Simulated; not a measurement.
Level of theory: DFT PBE, scalar-relativistic, plane waves, PAW. Settings: cutoff 420 eV, Γ-centred meshes spaced at most about 0.3 Å⁻¹, and about 0.25 Å⁻¹ or finer for metals (2π included), Gaussian smearing. No spin polarisation.

All energies are static (0 K, no zero-point motion).

Compare these two cells of Sr₂Br, each relaxed at this level.

A.

```
CELL_PARAMETERS angstrom
6.45602 0.00000 0.00000
-3.22801 5.59108 0.00000
0.00000 0.00000 4.15075
ATOMIC_POSITIONS crystal
Sr 0.33333 0.66667 0.00000
Sr 0.66667 0.33333 0.00000
Br 0.00000 0.00000 0.00000
```

B.

```
CELL_PARAMETERS angstrom
5.76580 0.00000 0.00000
0.00000 5.76580 0.00000
0.00000 0.00000 3.99809
ATOMIC_POSITIONS crystal
Sr 0.00000 0.50000 0.50000
Sr 0.50000 0.00000 0.50000
Br 0.00000 0.00000 0.00000
```

Problem. Which would you expect to be lower, and how large is the difference?

Solution. B is lower, by 230 meV/atom. A has space group P6/mmm (No. 191), 49.9 Å³/atom and no gap on its mesh; B has space group P4/mmm (No. 123), 44.3 Å³/atom and no gap. Counting Br atoms around Sr (those within 1.25 times the shortest such distance or 1.15 times the sum of covalent radii; the shortest distance is added where it is long for a bond), A has Sr 3 from 3.7 Å and B has Sr 4. The denser one is the lower, and pressure would at first widen the difference. In A, Sr is surrounded by 3 Br at 3.73 Å, 3 Sr at 3.73 Å and 2 Sr at 4.15 Å; Br has 6 Sr at 3.73 Å and 2 Br at 4.15 Å. In B, Sr has 4 Br at 3.51 Å and 6 Sr at 4.00–4.08 Å; Br has 8 Sr at 3.51 Å and 2 Br at 4.00 Å. Both come from invented guesses. The lowest form computed isn't among them: it has space group Pmmn (No. 59), 42.8 Å³/atom and lies 218 meV/atom below the best shown.

In P6/mmm, P4/mmm an odd number of electrons in the primitive cell allows no gap without spin; a larger cell or a magnetic state could open one. A magnetic state wasn't ruled out in cells without spin, among them P6/mmm, P4/mmm. Cells relaxed within their symmetry can be saddle points. Some candidate types were left out of the draw beforehand, so a known form may be missing.
